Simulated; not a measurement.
Theory: DFT PBE, scalar-relativistic, plane waves, PAW, and for the lanthanide a 4f-in-core norm-conserving potential. Settings: cutoff 690 eV, Γ-centred meshes spaced at most about 0.3 Å⁻¹, and about 0.25 Å⁻¹ or finer for metals (2π included), Gaussian smearing. No spin polarisation.

Temperature and zero-point effects are left out.

Question: Order these relaxed structures of NaTmI₄ by energy, lowest first, with the energy over the lowest of them.
A. Space group P4/mmm (No. 123), tetragonal, a = 5.380 Å, c = 7.910 Å. Around Na lie 8 I at 3.43 Å; Tm has 8 I at 3.26 Å; I is surrounded by 2 Tm at 3.26 Å, 2 Na at 3.43 Å, 5 I at 3.67–3.80 Å and 1 I at 4.24 Å.
B. Space group P4/mmm (No. 123), tetragonal, a = 3.749 Å, c = 16.358 Å. Na has 8 I at 3.36 Å and 4 Na at 3.75 Å; around Tm lie 8 I at 3.22 Å and 4 Tm at 3.75 Å; I on its first site has 4 Na at 3.36 Å, 4 I at 3.75 Å and 2 I at 4.13–4.28 Å; I on its second site is surrounded by 4 Tm at 3.22 Å, 5 I at 3.66–3.75 Å and 1 I at 4.28 Å.

Answer: A (0 meV/atom), B (266 meV/atom). Counting I atoms around Na and Tm (those within 1.25 times the shortest such distance or 1.15 times the sum of covalent radii, 1.27 where that leaves under three): A has Na 8, Tm 8; B has Na 8, Tm 8. Both come from invented guesses.

No dispersion correction is applied, so the spacing and binding between layers, chains or molecules are poorly described (P4/mmm at 38.3 Å³/atom), and this can change margins and order among such cells. Spin–orbit coupling, which can matter for I, is left out. Cells relaxed within their symmetry can be saddle points. Some types were kept out of the candidates beforehand, so the set may lack a known form.

The lanthanide is trivalent by construction, without f bands, f moments or other valences.
